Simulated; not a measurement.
# CaO: rattling a relaxed structure

It was reached by relaxing an invented guess, and it needn't be the stable form of this composition.

All numbers below come from DFT PBE, scalar-relativistic, plane waves, PAW. Cutoff 420 eV; k points 9×9×8 on the computed 2-atom cell (Γ-centred); Gaussian smearing, width 0.02 eV; no spin polarisation.

The cell below (2 atoms, space group P-6m2 (No. 187)) is relaxed within its symmetry.

```
CELL_PARAMETERS angstrom
3.30028 0.00000 0.00000
-1.65014 2.85813 0.00000
0.00000 0.00000 2.99863
ATOMIC_POSITIONS crystal
Ca 0.66667 0.33333 0.00000
O 0.33333 0.66667 0.50000
```

For the test a repeat of it with 8 atoms (edges 3.30, 5.72, 6.00 Å) was strained at random (σ = 1.5 % a component), the atoms were moved at random (σ = 0.10 Å), and all was relaxed again on a coarse 4×2×2 mesh (in the run’s order of axes) with 0.10 eV smearing, with no symmetry imposed.

Question: What happens?

Answer: It returns, within 1 meV/atom of the unmoved cell on that mesh and with the same symmetry when read at 0.1 Å (C2 at 0.01 Å, so small strains and shifts remain). So it is stable against the distortions that fit this cell and that this random move excites. Modes that don't fit the cell aren't tested.

Wall times, where recorded: PBE single point (8 atoms), 3 s; PBE cell relaxation (2 runs, 2 to 8 atoms), 4.1 to 26 s each. They ran on one thread of Arm Neoverse V2. The times give a sense of scale, and aren't a controlled comparison. The hosts were shared, so the times are rough. The program was a development build.
